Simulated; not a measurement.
Input

```yaml
crystal:
  lattice:
    - [3.539010114, 0.0, 0.0]
    - [-1.769505057, 3.0648726629, 0.0]
    - [0.0, 0.0, 5.5624928312]
  atoms:
    - { symbol: Tl, position: [0.3333333333, 0.6666666667, 0.25] }
    - { symbol: Tl, position: [0.6666666667, 0.3333333333, 0.75] }
hamiltonian:
  xc: r2scan
  pseudopotentials:
    kind: paw
    paw:
      Tl: "pseudopotentials/Tl.paw"
basis:
  ecutwfc: 500
  fft_grid_basis: typed
kpoints:
  mp_grid: { grid: [17, 17, 9], shift: [0, 0, 0] }
magnetization:
  spin_polarized: false
scf:
  occupations: { method: fermi_dirac, width: 0.1 }
```

and its output:

```
Engine: dft, x86_64-unknown-linux-gnu
Pseudopotentials: kind: paw
Pseudopotential: Tl, paw, valence charge 13, recommended cutoff 500 eV (meta_gga) 
Functional definition: r2SCAN
  parameter k0 = 0.174
  parameter k1 = 0.065
  parameter a1 = 4.9479
  exchange = r2scan_x(k0 = k0, k1 = k1, a1 = a1)
  correlation = r2scan_c
Crystal: 2 atoms, lattice volume = 60.334 Å³
Basis set: ecut = 500 eV, 1509 PW (Γ), exchange–correlation on 108×108×180 points (64 copies of the dense FFT grid, shifted against one another)
Bands: 17, of which v1, the nominal top of the filled ones, is band 13 counted from 1 (12 counted from 0)
Symmetry: 24 space group operations
Space group: P63/mmc (ITA 194), of the structure as read, at distance tolerance 3.9e-5 Å
k-points: 165 of 2601
Non-local potential: Tl, projectors of the file, l = 0: 2, l = 1: 2, l = 2: 2, l = 3: 1
PAW form: soft (Blöchl's): semilocal exchange-correlation on the pseudo side does not see the compensation charge
PAW frozen core: Tl, regenerated for the run's functional (the file was generated under x = pbe(κ = 0.804, μ = 0.2195149727645171), c = pbe(β = 0.06672455060314922))
PAW one-centre angular grid: Tl, 590 points (default); XC on 160 Gauss nodes
Initial density: superposition of atomic densities (neutral atoms: chi_scale 0, normalization atom), corrected by the library's trained network
Initial wavefunctions: pseudopotential atomic-orbital guess
Functional: x = r2scan, c = r2scan; τ floored in thin density (d = 2e-4 eV/Å³)
SCF iter   1: F=—  HF=-22917.196069 eV  |F-HF|=—  |Δ(HF+E_count)|=         —  Δρ=7.97e-3  dr2=3.38e-2  dr2_τ=1.18e-2  ethr=1.77e-3  ⟨swp⟩=6.0  Hψ=14593  notcnv=0
SCF iter   2: F=—  HF=-22917.186513 eV  |F-HF|=—  |Δ(HF+E_count)|=   9.56e-3  Δρ=3.24e-3  dr2=6.53e-3  dr2_τ=5.13e-4  ethr=1.30e-4  ⟨swp⟩=2.8  Hψ=6515  notcnv=0
SCF iter   3: F=—  HF=-22917.184967 eV  |F-HF|=—  |Δ(HF+E_count)|=   1.55e-3  Δρ=5.42e-4  dr2=2.61e-4  dr2_τ=5.39e-6  ethr=2.51e-5  ⟨swp⟩=2.0  Hψ=4720  notcnv=0
SCF iter   4: F=—  HF=-22917.185185 eV  |F-HF|=—  |Δ(HF+E_count)|=   2.18e-4  Δρ=1.92e-4  dr2=2.78e-5  dr2_τ=2.48e-7  ethr=1.00e-6  ⟨swp⟩=2.0  Hψ=4920  notcnv=0
SCF iter   5: F=—  HF=-22917.185209 eV  |F-HF|=—  |Δ(HF+E_count)|=   2.39e-5  Δρ=3.92e-5  dr2=8.35e-7  dr2_τ=5.22e-8  ethr=1.07e-7  ⟨swp⟩=3.0  Hψ=5187  notcnv=0
SCF iter   6: F=—  HF=-22917.185210 eV  |F-HF|=—  |Δ(HF+E_count)|=   1.24e-6  Δρ=1.54e-5  dr2=2.19e-7  dr2_τ=3.72e-9  ethr=3.85e-10  ⟨swp⟩=3.0  Hψ=6067  notcnv=0
SCF iter   7: F=-22917.185210 eV  HF=-22917.185210 eV  |F-HF|=8.97e-9  |Δ(HF+E_count)|=   1.93e-7  Δρ=4.30e-6  dr2=1.70e-8  dr2_τ=3.90e-10  ethr=3.85e-10  ⟨swp⟩=2.1  Hψ=5633  notcnv=0
SCF 1 converged in 7 iterations: F = -22917.185210 eV  dr2 = 1.70e-8
SCF converged after 7 iterations
Free energy (F): -22917.185210 eV
Harris-Foulkes:  -22917.185210 eV  (|F-HF|=8.97e-9)
Internal energy: -22917.155444 eV  (E = F + TS)
E sigma→0 (E₀):  -22917.170327 eV
Entropy (-TS):   -0.029766 eV (-14.883 meV/atom)
Fermi energy:    9.664441 eV
--- Per-component energies (eV) ---
  E_band       = -15.769522
  E_kinetic    = 668.337489
  E_local      = -1818.168946  (includes V_loc(G=0)·N_el)
  E_nonlocal   = 634.596096
  E_hartree    = 673.595524
  E_xc         = -437.056327
  E_vxc        = -313.191868  (∫ρ·V_xc dr)
  E_paw        = -20383.232622  (= ΣΔE_a)
  E_vpaw       = -558.676909  (= ΣTr[D̂ρ^β])
  E_aug_tail   = 0.000035  (compensation charges beyond the density's cutoff)
  E_vtau       = 24.139681  (kinetic-family band-sum trace: ∫τ·v_τ [+ j·A + Jᵃ·Aᵃ] dr)
  E_ewald      = -2257.306214
  E_core_change = 2.079522  (= ΣΔE_core)
  E_smearing   = -0.029766  (= −TS)
  E_closure    = -0.000000  (closes the sum)
  Σ components = -22917.185210   (vs F -22917.185210, Δ=0.00e0)
```

Timing: the run behind this (2 atoms in its input) took 17 s of wall time on one thread (processor not recorded). The program was a development build.
